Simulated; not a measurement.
## Is this Zn₃CdS₄ structure stable?

The cell was found from a structure generator's guess, not taken from experiment.

Level of theory: DFT PBE, scalar-relativistic, plane waves, PAW. Cutoff 420 eV, Γ-centred 8×4×6 mesh (8-atom cell), Gaussian smearing of 0.02 eV, no spin polarisation.

```
Zn Cd S
1.0
     3.91748    0.00000    0.00000
     0.00000    7.87645    0.00000
     0.00000    0.00000    5.57360
Zn Cd S
3 1 4
Direct
  0.50000 0.25954 0.49952
  0.00000 0.50000 0.99897
  0.50000 0.74046 0.49952
  0.00000 0.00000 0.99807
  0.50000 0.00000 0.28644
  0.00000 0.26506 0.73804
  0.50000 0.50000 0.24139
  0.00000 0.73494 0.73804
```

Formation energies are uncorrected and refer to the elements' standard structures at the same level.

Task: These tests were run: energy against the elements; random kick, then relaxation without symmetry; phonons on a 2×1×1 q mesh; elastic tensor. What do they show?

Result:

| test | result |
| --- | --- |
| energy against the elements | −0.770 eV/atom |
| random kick, then relaxation without symmetry | returns |
| phonons on a 2×1×1 q mesh | no imaginary mode on the mesh, but the interpolation dips to 15i cm⁻¹ between its points |
| elastic tensor | least eigenvalue 17 GPa |

It fails none of these tests outright. Other phases of the system weren't compared here, so this isn't yet thermodynamic stability. Undecided within the accuracy: phonons on a 2×1×1 q mesh.

The reference form of S is held partly by dispersion forces, which this level lacks. The kick test ran on a coarse mesh. The run for the phonons used an 8×4×6 k mesh. The run for the elastic tensor used an 8×4×6 k mesh.

Wall-clock times, where recorded: PBE single point (8 atoms), 1.8 s; PBE cell relaxation (8 atoms), 14 s; PBE phonon run, 7.8 min; PBE elastic-constant run (8 atoms), 11 min. They ran on 4 threads of Intel Xeon 6975P-C (Granite Rapids). Launch command: `dft run input.yaml --threads 4 --pin off --max-ram 8192MiB --backend cpu --events-out ev --progress --plain --runs-dir out`. This isn't a like-for-like benchmark. The hosts were shared with other jobs. The program was a development build.
